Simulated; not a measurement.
# Thickness series of a Al/LiH/Al junction

How fast does the current through Al/LiH/Al fall with each added layer? Both electrodes are Al fcc(111); the barrier is LiH rock salt(111) (Li and H faces). In the first transport cell, after relaxation, the nearest pair of electrode and barrier is Al–Li at 2.77 Å, along the normal, at the lower face and Al–H at 2.44 Å, at a slant, too long for a bond, at the upper one. A gap without bonds adds to the barrier. All share a net of side 2.835 Å, which strains the lower electrode by -0.8 % and the barrier by +0.0 %, against typed lattice constants near PBE's. The first steps treat the bulk electrodes alone.

Method: PBE DFT, plane waves, PAW files, in the first sound run; inputs show where later runs differ.

### Step 1. The structure

It takes space group R-3m (No. 166, trigonal). The conventional cell has a = 2.835 Å, b = 2.835 Å, c = 7.035 Å, α = 90.00°, β = 90.00°, γ = 120.00°. Nearest to Al lie 12 Al at 2.83 to 2.86 Å.

### Step 2. Layer spacing of the electrode

The electrode is held to the junction's net and relaxed along the normal; its spacing is used for the ideal lead layers.

Input file input.yaml:

```yaml
crystal:
  lattice:
    - [2.835, 0.0, 0.0]
    - [-1.4175, 2.4551820197, 0.0]
    - [0.0, 0.0, 7.0347125518]
  atoms:
    - { symbol: Al, position: [0.0, 0.0, 0.0] }
    - { symbol: Al, position: [0.3333333333, 0.6666666667, 0.3333333333] }
    - { symbol: Al, position: [0.6666666667, 0.3333333333, 0.6666666667] }
kpoints:
  mp_grid: { grid: [18, 18, 4] }
scf:
  occupations: { method: fermi_dirac, width: 0.1 }
  max_iter: 150
hamiltonian:
  xc: pbe
relax:
  f_tol: 0.01
  max_steps: 40
  cell: { fix: [a, b, angles] }
```

Launch:

```sh
$ dft run input.yaml --threads 4 --pin off --max-ram 12288MiB --backend cpu --events-out ev --progress --plain --runs-dir out
```

Numbers of over 12 decimals in the logs are rounded to 6 here.

Output:

```text
Engine: dft, aarch64-unknown-linux-gnu
Pseudopotentials: kind: paw
Pseudopotential: Al, paw, valence charge 3, recommended cutoff 420 eV (normal), Al.paw
Functional definition: PBE
  parameter kappa = 0.804
  parameter beta = 0.066725
  exchange = pbe_x(kappa = kappa, mu = beta*pi^2/3)
  correlation = pbe_c(beta = beta)
Crystal: 3 atoms, lattice volume = 48.965 Å³
Basis set: ecut = 420 eV, 959 PW (Γ), exchange–correlation on 40×40×96 points (8 copies of the dense FFT grid, shifted against one another)
Bands: 9, of which v1, the nominal top of the filled ones, is band 5 counted from 1 (4 counted from 0)
Symmetry: 36 space group operations
Space group: R-3m (ITA 166), of the structure as read, at distance tolerance 3.7e-5 Å
k-points: 138 of 1296
Non-local potential: Al, projectors of the file, l = 0: 2, l = 1: 2, l = 2: 1
PAW form: soft (Blöchl's): semilocal exchange-correlation on the pseudo side does not see the compensation charge
PAW one-centre angular grid: Al, 110 points (default); XC on 64 Gauss nodes
Initial density: superposition of atomic densities (neutral atoms: chi_scale 0, normalization atom), corrected by the library's trained network
Initial wavefunctions: pseudopotential atomic-orbital guess
Functional: x = pbe(κ = 0.804, μ = 0.219515), c = pbe(β = 0.066725)
SCF iter   1: F=—  HF=-1612.529480 eV  |F-HF|=—  |Δ(HF+E_count)|=         —  Δρ=5.17e-4  dr2=5.62e-5  ethr=1.77e-3  ⟨swp⟩=5.8  Hψ=22300  notcnv=0  defer=23
automatic band count: the SCF goes on with 13 bands, as 9 were too few: the levels above may hold too much charge
preconditioner: auto → none  [metal: Δε(μ)=0.017 eV  Ē_g=10.432 eV  σ=0.100 eV  W_gap=0.04  n_scr=4 (ndim 8)  ℏωp=15.9 eV  f_vac=0.000  D(μ)=1.16/eV (n_scr^D=4)  sad-step TF]
SCF iter   2: F=—  HF=-1612.529583 eV  |F-HF|=—  |Δ(HF+E_count)|=   1.03e-4  Δρ=2.95e-4  dr2=1.99e-5  ethr=6.24e-7  ⟨swp⟩=2.0  Hψ=3314  notcnv=0  defer=24
iter 3 did not close the SCF: its close was put off for the readings that it lacked (scf_convergence_deferred on its scf_iter line)
SCF iter   3: F=-1612.529613 eV  HF=-1612.529613 eV  |F-HF|=2.49e-8  |Δ(HF+E_count)|=   2.98e-5  Δρ=1.52e-5  dr2=7.29e-8  ethr=2.21e-7  ⟨swp⟩=1.8  Hψ=1989  notcnv=0  defer=24
iter 4 did not close the SCF: its close was put off for the readings that it lacked (scf_convergence_deferred on its scf_iter line)
SCF iter   4: F=-1612.529613 eV  HF=-1612.529613 eV  |F-HF|=2.16e-9  |Δ(HF+E_count)|=   2.39e-8  Δρ=2.04e-6  dr2=6.88e-10  ethr=8.10e-10  ⟨swp⟩=2.2  Hψ=2175  notcnv=0  defer=24
iter 5 did not close the SCF: its close was put off for the readings that it lacked (scf_convergence_deferred on its scf_iter line)
SCF iter   5: F=-1612.529613 eV  HF=-1612.529613 eV  |F-HF|=4.77e-12  |Δ(HF+E_count)|=   2.19e-9  Δρ=3.09e-7  dr2=2.92e-11  ethr=7.64e-12  ⟨swp⟩=2.0  Hψ=2203  notcnv=0  defer=24
SCF iter   6: F=-1612.529613 eV  HF=-1612.529613 eV  |F-HF|=6.82e-13  |Δ(HF+E_count)|=  6.14e-12  Δρ=2.23e-8  dr2=2.45e-13  ethr=1.00e-12  ⟨swp⟩=1.0  Hψ=3884  notcnv=0
SCF 1 converged in 6 iterations: F = -1612.529613 eV  dr2 = 2.45e-13
  greatest PAW one-centre occupation: 0.446 electrons in one spin orbital (limit 2), on the Al atom at site 2 (counted from 0), in its partial waves of l = 0
relax step   1: F+E_penalty+E_count = -1612.52961326 eV  Δ(F+E_penalty+E_count) = +0.000e0 eV  max|allowed force component| = 2.879e-27 eV/Å  Δτ_max = 0.0000 Å  P = +0.871 GPa  Ω = 48.965 Å³  fix = [a, b, alpha, beta, gamma]  reactions: a +1.618, b +1.618 GPa  (6 SCF iters, dr2 threshold 1.00e-7 eV, accepted)
Crystal: 3 atoms, lattice volume = 48.756 Å³
Basis set: ecut = 420 eV, 947 PW (Γ), exchange–correlation on 40×40×96 points (8 copies of the dense FFT grid, shifted against one another)
Bands: 13, of which v1, the nominal top of the filled ones, is band 5 counted from 1 (4 counted from 0)
Initial density: handed on by an earlier stage of this run
Initial wavefunctions: those handed on with the density
iter 1 solved again at ethr=4.77e-7 eV; its pass at ethr=3.10e-3 eV (dr2=4.29e-5 eV) is discarded
SCF iter   1: F=—  HF=-1612.530034 eV  |F-HF|=—  |Δ(HF+E_count)|=         —  Δρ=2.78e-4  dr2=4.46e-5  ethr=4.77e-7  ⟨swp⟩=2.4  Hψ=12282  notcnv=0
preconditioner: auto → none  [metal: Δε(μ)=0.010 eV  Ē_g=10.461 eV  σ=0.100 eV  W_gap=0.03  n_scr=4 (ndim 8)  ℏωp=16.0 eV  f_vac=0.000  D(μ)=1.17/eV (n_scr^D=4)]
SCF iter   2: F=—  HF=-1612.530063 eV  |F-HF|=—  |Δ(HF+E_count)|=   2.95e-5  Δρ=1.14e-4  dr2=7.32e-6  ethr=4.77e-7  ⟨swp⟩=1.0  Hψ=1794  notcnv=0
iter 3 did not close the SCF: its close was put off for the readings that it lacked (scf_convergence_deferred on its scf_iter line)
SCF iter   3: F=-1612.530060 eV  HF=-1612.530060 eV  |F-HF|=1.21e-8  |Δ(HF+E_count)|=   3.70e-6  Δρ=5.38e-6  dr2=1.16e-8  ethr=8.13e-8  ⟨swp⟩=1.0  Hψ=1804  notcnv=0
iter 4 did not close the SCF: its close was put off for the readings that it lacked (scf_convergence_deferred on its scf_iter line)
SCF iter   4: F=-1612.530060 eV  HF=-1612.530060 eV  |F-HF|=3.64e-12  |Δ(HF+E_count)|=   1.42e-8  Δρ=5.31e-7  dr2=1.06e-10  ethr=1.29e-10  ⟨swp⟩=2.3  Hψ=2402  notcnv=0
iter 5 did not close the SCF: its close was put off for the readings that it lacked (scf_convergence_deferred on its scf_iter line)
SCF iter   5: F=-1612.530060 eV  HF=-1612.530060 eV  |F-HF|=1.59e-12  |Δ(HF+E_count)|=  8.19e-12  Δρ=7.83e-8  dr2=1.27e-12  ethr=1.18e-12  ⟨swp⟩=1.3  Hψ=1896  notcnv=0
SCF iter   6: F=-1612.530060 eV  HF=-1612.530060 eV  |F-HF|=6.82e-13  |Δ(HF+E_count)|=  9.09e-13  Δρ=3.67e-9  dr2=4.84e-15  ethr=1.00e-12  ⟨swp⟩=1.0  Hψ=4141  notcnv=0
SCF 2 converged in 6 iterations: F = -1612.530060 eV  dr2 = 4.84e-15
relax step   2: F+E_penalty+E_count = -1612.53005969 eV  Δ(F+E_penalty+E_count) = -4.464e-4 eV  max|allowed force component| = 2.409e-27 eV/Å  Δτ_max = 0.0000 Å  P = +1.219 GPa  Ω = 48.756 Å³  energy of the carried Pulay correction = +9.591e-5 eV  fix = [a, b, alpha, beta, gamma]  reactions: a +1.783, b +1.783 GPa  (6 SCF iters, dr2 threshold 3.00e-7 eV, accepted)
Crystal: 3 atoms, lattice volume = 48.782 Å³
iter 1 solved again at ethr=6.97e-9 eV; its pass at ethr=3.10e-3 eV (dr2=6.27e-7 eV) is discarded
SCF iter   1: F=—  HF=-1612.530010 eV  |F-HF|=—  |Δ(HF+E_count)|=         —  Δρ=3.36e-5  dr2=6.49e-7  ethr=6.97e-9  ⟨swp⟩=2.5  Hψ=11949  notcnv=0
preconditioner: auto → none  [metal: Δε(μ)=0.008 eV  Ē_g=10.458 eV  σ=0.100 eV  W_gap=0.02  n_scr=4 (ndim 8)  ℏωp=15.9 eV  f_vac=0.000  D(μ)=1.17/eV (n_scr^D=4)]
SCF iter   2: F=—  HF=-1612.530055 eV  |F-HF|=—  |Δ(HF+E_count)|=   4.46e-5  Δρ=1.52e-5  dr2=1.32e-7  ethr=6.97e-9  ⟨swp⟩=2.1  Hψ=2385  notcnv=0
iter 3 did not close the SCF: its close was put off for the readings that it lacked (scf_convergence_deferred on its scf_iter line)
SCF iter   3: F=-1612.530055 eV  HF=-1612.530055 eV  |F-HF|=4.36e-10  |Δ(HF+E_count)|=   6.38e-8  Δρ=1.63e-6  dr2=1.41e-9  ethr=1.46e-9  ⟨swp⟩=1.2  Hψ=1931  notcnv=0
iter 4 did not close the SCF: its close was put off for the readings that it lacked (scf_convergence_deferred on its scf_iter line)
SCF iter   4: F=-1612.530055 eV  HF=-1612.530055 eV  |F-HF|=1.30e-11  |Δ(HF+E_count)|=  3.67e-10  Δρ=3.83e-7  dr2=5.83e-11  ethr=1.57e-11  ⟨swp⟩=1.7  Hψ=2123  notcnv=0
iter 5 did not close the SCF: its close was put off for the readings that it lacked (scf_convergence_deferred on its scf_iter line)
SCF iter   5: F=-1612.530055 eV  HF=-1612.530055 eV  |F-HF|=2.27e-13  |Δ(HF+E_count)|=  1.11e-11  Δρ=3.10e-8  dr2=3.75e-13  ethr=1.00e-12  ⟨swp⟩=1.0  Hψ=1794  notcnv=0
SCF iter   6: F=-1612.530055 eV  HF=-1612.530055 eV  |F-HF|=4.55e-13  |Δ(HF+E_count)|=  2.27e-13  Δρ=5.99e-9  dr2=1.13e-14  ethr=1.00e-12  ⟨swp⟩=1.0  Hψ=4140  notcnv=0
SCF 3 converged in 6 iterations: F = -1612.530055 eV  dr2 = 1.13e-14
relax step   3: F+E_penalty+E_count = -1612.53005481 eV  Δ(F+E_penalty+E_count) = +4.878e-6 eV  max|allowed force component| = 2.378e-27 eV/Å  Δτ_max = 0.0000 Å  P = +1.175 GPa  Ω = 48.782 Å³  energy of the carried Pulay correction = +8.390e-5 eV  fix = [a, b, alpha, beta, gamma]  reactions: a +1.762, b +1.762 GPa  (6 SCF iters, dr2 threshold 1.99e-8 eV, accepted)
Initial wavefunctions: pseudopotential atomic-orbital guess (no wavefunctions were taken with the density)
iter 1 solved again at ethr=7.18e-10 eV; its pass at ethr=3.10e-3 eV (dr2=6.46e-8 eV) is discarded
SCF iter   1: F=—  HF=-1612.529928 eV  |F-HF|=—  |Δ(HF+E_count)|=         —  Δρ=5.28e-6  dr2=3.27e-9  ethr=7.18e-10  ⟨swp⟩=3.2  Hψ=17107  notcnv=0
SCF iter   2: F=—  HF=-1612.529973 eV  |F-HF|=—  |Δ(HF+E_count)|=   4.47e-5  Δρ=2.31e-6  dr2=8.69e-10  ethr=3.64e-11  ⟨swp⟩=2.9  Hψ=2867  notcnv=0
SCF iter   3: F=—  HF=-1612.529973 eV  |F-HF|=—  |Δ(HF+E_count)|=  8.97e-10  Δρ=1.51e-6  dr2=2.96e-10  ethr=9.66e-12  ⟨swp⟩=1.0  Hψ=1794  notcnv=0
iter 4 did not close the SCF: its close was put off for the readings that it lacked (scf_convergence_deferred on its scf_iter line)
SCF iter   4: F=-1612.529973 eV  HF=-1612.529973 eV  |F-HF|=1.36e-12  |Δ(HF+E_count)|=  8.64e-10  Δρ=1.70e-7  dr2=1.29e-11  ethr=3.29e-12  ⟨swp⟩=2.1  Hψ=2433  notcnv=0
iter 5 did not close the SCF: its close was put off for the readings that it lacked (scf_convergence_deferred on its scf_iter line)
SCF iter   5: F=-1612.529973 eV  HF=-1612.529973 eV  |F-HF|=6.82e-13  |Δ(HF+E_count)|=  2.27e-13  Δρ=8.00e-8  dr2=2.52e-12  ethr=1.00e-12  ⟨swp⟩=1.0  Hψ=1794  notcnv=0
iter 6 did not close the SCF: its close was put off for the readings that it lacked (scf_convergence_deferred on its scf_iter line)
SCF iter   6: F=-1612.529973 eV  HF=-1612.529973 eV  |F-HF|=6.82e-13  |Δ(HF+E_count)|=  9.09e-13  Δρ=3.69e-8  dr2=5.08e-13  ethr=1.00e-12  ⟨swp⟩=1.0  Hψ=1794  notcnv=0
iter 7 did not close the SCF: its close was put off for the readings that it lacked (scf_convergence_deferred on its scf_iter line)
SCF iter   7: F=-1612.529973 eV  HF=-1612.529973 eV  |F-HF|=2.27e-13  |Δ(HF+E_count)|=  9.09e-13  Δρ=1.08e-8  dr2=4.30e-14  ethr=1.00e-12  ⟨swp⟩=1.0  Hψ=1795  notcnv=0
SCF iter   8: F=-1612.529973 eV  HF=-1612.529973 eV  |F-HF|=2.27e-13  |Δ(HF+E_count)|=  2.27e-13  Δρ=1.80e-9  dr2=1.20e-15  ethr=1.00e-12  ⟨swp⟩=2.0  Hψ=4760  notcnv=0
SCF 4 converged in 8 iterations: F = -1612.529973 eV  dr2 = 1.20e-15
relax step   4: F+E_penalty+E_count = -1612.52997297 eV  Δ(F+E_penalty+E_count) = +8.184e-5 eV  max|allowed force component| = 3.496e-27 eV/Å  Δτ_max = 0.0000 Å  P = +1.172 GPa  Ω = 48.782 Å³  fix = [a, b, alpha, beta, gamma]  reactions: a +1.761, b +1.761 GPa  stress off target by 5.73e-3 GPa on what of the cell is left free  SCF on the basis re-selected at this cell (its energy is not comparable with the rows above)  (8 SCF iters)
basis re-selected at this cell: Δ(F+E_penalty+E_count) = +8.184e-5 eV, ΔP = -0.002 GPa vs the last step (what re-selecting the basis moved, of the pressure what is left beyond the Pulay correction that the steps carried, after the strain that the cell walked since its last selection, with what the two solves' SCF thresholds leave and, on support functions, any second-order correction that the steps lacked; it is no m [...]
SCF converged after 8 iterations
Free energy (F): -1612.529973 eV
Harris-Foulkes:  -1612.529973 eV  (|F-HF|=2.27e-13)
Internal energy: -1612.491293 eV  (E = F + TS)
E sigma→0 (E₀):  -1612.510633 eV
Entropy (-TS):   -0.038680 eV (-12.893 meV/atom)
Fermi energy:    8.100079 eV
--- Per-component energies (eV) ---
  E_band       = 32.727940
  E_kinetic    = 68.988076
  E_local      = 30.365259  (includes V_loc(G=0)·N_el)
  E_nonlocal   = 31.018917
  E_hartree    = 0.322887
  E_xc         = -119.482600
  E_vxc        = -87.247141  (∫ρ·V_xc dr)
  E_paw        = -1402.085379  (= ΣΔE_a)
  E_vpaw       = -11.042939  (= ΣTr[D̂ρ^β])
  E_aug_tail   = -0.000007  (compensation charges beyond the density's cutoff)
  E_ewald      = -221.618446
  E_smearing   = -0.038680  (= −TS)
  E_closure    = 0.000000  (closes the sum)
  Σ components = -1612.529973   (vs F -1612.529973, Δ=0.00e0)
--- Forces (eV/Å), atoms counted from 1 ---
  atom   1  Al     0.00000000    -0.00000000     0.00000000
  atom   2  Al     0.00000000     0.00000000     0.00000000
  atom   3  Al    -0.00000000     0.00000000     0.00000000
  max |Σ_I F_I| component: 5.24e-27 eV/Å
--- Stress (GPa, compression-positive) ---
        1.761180      -0.000000       0.000000
       -0.000000       1.761180      -0.000000
        0.000000      -0.000000      -0.005727
  P = ⅓ Tr σ = 1.1722 GPa (11.722 kbar)
--- Relaxed structure (3 steps of the walk, 3 accepted, 1 SCFs on fresh bases) ---
  F+E_penalty+E_count = -1612.52997297 eV   max|allowed force component| = 3.496e-27 eV/Å   (the final SCF, on the basis selected at the relaxed cell)
  cell:  # Å, volume = 48.7825 Å³
    - [2.835000, 0, 0]
    - [-1.417500, 2.455182, 0]
    - [0, 0, 7.008530]
  atoms:
    - { symbol: Al, position: [0, 0, 0] }
    - { symbol: Al, position: [0.333333, 0.666667, 0.333333] }
    - { symbol: Al, position: [0.666667, 0.333333, 0.666667] }
```

It took 3.8 s on 4 threads of Arm Neoverse V2, shared host; peak memory 0.35 GiB.

Relaxation path:

```
step  energy less that of the first step (eV)  largest force component (eV/Å)  pressure (GPa)  volume (Å³)
   1                                   0.0000                          0.0000            0.87        48.96
   2                                  -0.0004                          0.0000            1.22        48.76
   3                                  -0.0004                          0.0000            1.17        48.78
  4*                                  -0.0004                          0.0000            1.17        48.78
```

Relaxation steps marked * repeat the geometry before them on a plane-wave basis chosen anew for their cell, so energy and pressure can jump there.

The run keeps the 36 symmetry operations that it works with, so distortions that break them were not tested.

```
conventional cell, symmetrised  before  after  change
                         a (Å)   2.835  2.835  -0.0 %
                         b (Å)   2.835  2.835  -0.0 %
                         c (Å)   7.035  7.009  -0.4 %
              volume (Å³/atom)   16.32  16.26  -0.4 %
```

The relaxed structure:

```xyz
3
Lattice="2.8350 0.0000 0.0000 -1.4175 2.4552 0.0000 0.0000 0.0000 7.0085" Properties=species:S:1:pos:R:3 pbc="T T T"
Al    0.0000    0.0000    0.0000
Al    0.0000    1.6368    2.3362
Al    1.4175    0.8184    4.6724
```

Numbers from this step:

```
free energy  : -1612.5300 eV
Fermi energy : 8.100 eV
pressure     : 1.172 GPa
```

The cell shrank by 0.4 % in volume.

(Continued in part 2 of 6.)

[Logs are printed without paths, hosts, clocks, repeated set-up lines and the standing remarks that a program may print on its own settings, such as how far it seeks lower states.]

[Hosts, paths, dates, database ids (printed as entryN), source tags and the programs' standing remarks are cut or masked in the printed files.]
